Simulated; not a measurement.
## PbSnO3 (cubic perovskite): the band gap by level of theory

All numbers come from an electronic-structure code. No magnetic order. The prototype was imposed, so other structures may be more stable.

The cell is PbSnO3 in the cubic perovskite structure; cell and atoms were relaxed with r2SCAN. The symmetry is Pm-3m (No. 221, cubic); a = 4.076 Å in the conventional setting, 13.54 Å³ an atom. Pb has 12 O at 2.88 Å; Sn has 6 O at 2.04 Å; O has 2 Sn at 2.04 Å and 4 Pb at 2.88 Å.

```
Pb Sn O
1.0
     4.07556    0.00000    0.00000
     0.00000    4.07556    0.00000
     0.00000    0.00000    4.07556
Pb Sn O
1 1 3
Direct
  0.00000 0.00000 0.00000
  0.50000 0.50000 0.50000
  0.50000 0.50000 0.00000
  0.50000 0.00000 0.50000
  0.00000 0.50000 0.50000
```

Relaxed lattice by functional, symmetry kept:

| functional | k mesh | a (Å) | volume (Å³/atom) |
| --- | --- | --- | --- |
| PBE | 6×6×6 | 4.123 | 14.02 |
| r2SCAN | 6×6×6 | 4.076 | 13.54 |
| PBEsol | 6×6×6 | 4.072 | 13.51 |
| LDA | 6×6×6 | 4.034 | 13.13 |

Band edges at fixed r2SCAN geometry:
```
       level  k mesh  gap (eV)      kind  edges  least direct gap (eV)
         LDA   6×6×6      1.28  indirect  M → Γ                   2.37
         PBE   6×6×6      1.48  indirect  M → Γ                   2.56
     PBE+SOC   6×6×6      1.49  indirect  M → Γ                   2.56
      r2SCAN   6×6×6      2.22  indirect  M → Γ                   3.33
       HSE06   4×4×4      3.14  indirect  X → Γ                   4.15
    DDH-PBE0   4×4×4      3.02  indirect  M → Γ                   4.17
        PBE0   4×4×4      3.85  indirect  X → Γ                   4.83
Hartree-Fock   4×4×4     10.91    direct      X                  10.91
```
PBE: smearing of 0.02 eV; the others have fixed occupations.
Wave cutoffs: 420 eV, 500 eV (r2SCAN).

With HSE06 the valence top lies at X and the conduction bottom at Γ, 3.14 eV higher; the smallest vertical gap, at X, is 4.15 eV. Spin-orbit coupling changes the PBE gap by +0.01 eV, to 1.49 eV.

r2SCAN covers 44 % of the step from PBE to HSE06. Spin-orbit coupling moves the least or the direct gap by up to 0.01 eV, so it can be left out where a tenth of an eV counts. The levels disagree on the kind of gap: direct with Hartree-Fock; indirect with LDA, PBE, PBE+SOC, r2SCAN, HSE06, DDH-PBE0, PBE0.

r2SCAN (ground state on 6×6×6): The clamped-ion dielectric constant comes out as 5.61 in all directions. Born charges, averaged over directions: Pb +3.90, Sn +4.37, O -2.76 e. PBE (ground state on 6×6×6): The clamped-ion dielectric constant comes out as 6.18 in all directions. Born charges, averaged over directions: Pb +3.94, Sn +4.37, O -2.77 e.

On the PBEsol cell (a = 4.072 Å), with PBEsol: One optical level at Γ is imaginary (114i cm⁻¹, printed negative): the cell isn't a minimum and would distort. By the program's warning the force constants, and with them frequencies and ε⁰, aren't converged on this mesh. The clamped-ion dielectric constant comes out as 6.32 in all directions. Born charges, averaged over directions: Pb +3.95, Sn +4.36, O -2.77 e.

Only the levels marked +SOC include spin-orbit coupling.

The meshes of the hybrids are coarse, so their gaps aren't converged to the digits shown.

Cost: 15 timed runs behind this took 2.5 s to 1.7 min of wall time each (median 30 s), on 2 threads of AMD EPYC 7R13 (Zen 3), plus one NVIDIA H100 GPU for 5 of the runs. Of these: LDA single point (5 atoms), 2.5 s on 2 threads; r2SCAN single point (5 atoms), 5.4 s on 2 threads; PBE relaxation (5 atoms), 14 s on 2 threads; LDA relaxation (5 atoms), 14 s on 2 threads; PBE0 single point (5 atoms), 72 s on one NVIDIA H100 GPU, with 2 threads; PBEsol phonon run, 83 s on 2 threads. Each time covers all that its run computed. The hosts were shared, so the times are rough. The program was a development build.
